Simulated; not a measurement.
**Relaxing palladium (diamond)**

The calculation used DFT, PBEsol, plane waves (420 eV) with PAW, scalar-relativistic. (PAW data from PBE, frozen cores regenerated.)

k-point mesh 10×10×10, Fermi-Dirac smearing 0.05 eV, starting moments 0.50, -0.50 μB. Cell and atoms relax.

Starting structure:

```yaml
crystal:
  lattice:
    - [0.00000, 2.70823, 2.70823]
    - [2.70823, 0.00000, 2.70823]
    - [2.70823, 2.70823, 0.00000]
  atoms:
    - { symbol: Pd, position: [0.12500, 0.12500, 0.12500] }
    - { symbol: Pd, position: [0.87500, 0.87500, 0.87500] }
```

Problem. What cell does the relaxation end in?

Solution. Fd-3m (spin ignored) with a = 5.687 Å; 22.99 Å³ per atom against 19.86 at the start (15.8 %).

Problem. How much energy does the relaxation gain?

Solution. 154.7 meV per atom.

Path of the relaxation (the plane waves are chosen anew near the end, which can shift the energy a little):

```json
{"step": "0", "E − E(final) (meV/atom)": "154.66", "V (Å³/atom)": "19.863", "P (GPa)": "18.41", "max force (eV/Å)": "0.000"}
{"step": "1", "E − E(final) (meV/atom)": "1.08", "V (Å³/atom)": "22.893", "P (GPa)": "0.30", "max force (eV/Å)": "0.000"}
{"step": "2", "E − E(final) (meV/atom)": "1.02", "V (Å³/atom)": "22.951", "P (GPa)": "0.07", "max force (eV/Å)": "0.000"}
{"step": "3", "E − E(final) (meV/atom)": "1.02", "V (Å³/atom)": "22.970", "P (GPa)": "0.00", "max force (eV/Å)": "0.000"}
{"step": "4", "E − E(final) (meV/atom)": "0.01", "V (Å³/atom)": "22.970", "P (GPa)": "0.09", "max force (eV/Å)": "0.000"}
{"step": "5", "E − E(final) (meV/atom)": "0.00", "V (Å³/atom)": "22.993", "P (GPa)": "0.00", "max force (eV/Å)": "0.000"}
{"step": "6", "E − E(final) (meV/atom)": "0.00", "V (Å³/atom)": "22.993", "P (GPa)": "0.00", "max force (eV/Å)": "0.000"}
```

Problem. Which magnetic state does it end in?

Solution. ferromagnetic, net 0.47 μB per atom; moments -0.46 ×2 μB.

The PBEsol relaxation behind this (2 atoms in its input) took 42 s on 2 threads (processor not recorded). The program was a development build.
